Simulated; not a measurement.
## Two states of ZnSnRu2Se3

```
Sn Se Ru Zn
1.0
     0.00166    5.80842    0.00158
     5.77244    0.00166   -0.03382
     2.92017    2.90349   -5.70093
Sn Se Ru Zn
1 3 2 1
Direct
  0.49928 0.49977 0.02653
  0.38546 0.34839 0.73878
  0.59908 0.10913 0.28249
  0.14531 0.64206 0.25499
  0.68192 0.25812 0.47799
  0.24676 0.73225 0.52039
  0.92817 0.99390 0.04782
```

The numbers come from plane-wave PAW DFT: PBE, with U_eff = 2.82 eV on Ru d (all-electron-ortho-atomic projectors), 420 eV, 4×4×3 (shifted by 0.5, 0.5, 0.5 steps) k points, methfessel-paxton occupations (width 0.2743 eV). Nothing was relaxed. The cell carries a charge of -2 e on a uniform background.

State A: Ru5 up, Ru6 down (collinear spin). State B: Ru5 up, Ru6 up (collinear spin).

Q: Compare the two self-consistent states.

A: State A is lower by 16.0 meV an atom at zero smearing; in free energy at this smearing B lies +15.3 meV an atom from A.

```json
{"state": "A", "free energy (meV/atom)": "0.0", "largest moment in a small sphere (μB)": "1.04", "net moment (μB/cell)": "0.07", "gap on mesh (eV)": "metal", "pressure (GPa)": "n/a", "largest force (eV/Å)": "4.91"}
{"state": "B", "free energy (meV/atom)": "15.3", "largest moment in a small sphere (μB)": "1.13", "net moment (μB/cell)": "2.67", "gap on mesh (eV)": "metal", "pressure (GPa)": "n/a", "largest force (eV/Å)": "4.82"}
```

Origin: a cell with a point defect, so it need not be a known compound. Caveats: the k mesh is coarse if the cell is a metal; atoms or cell far from equilibrium; charged cell with a uniform background; wide smearing.

Time and hardware: of two timed runs behind this (inputs of 7 atoms), the shorter took 3.4 min of wall time and the longer 3.6 min, on one thread (processor not recorded). The program was a development build.
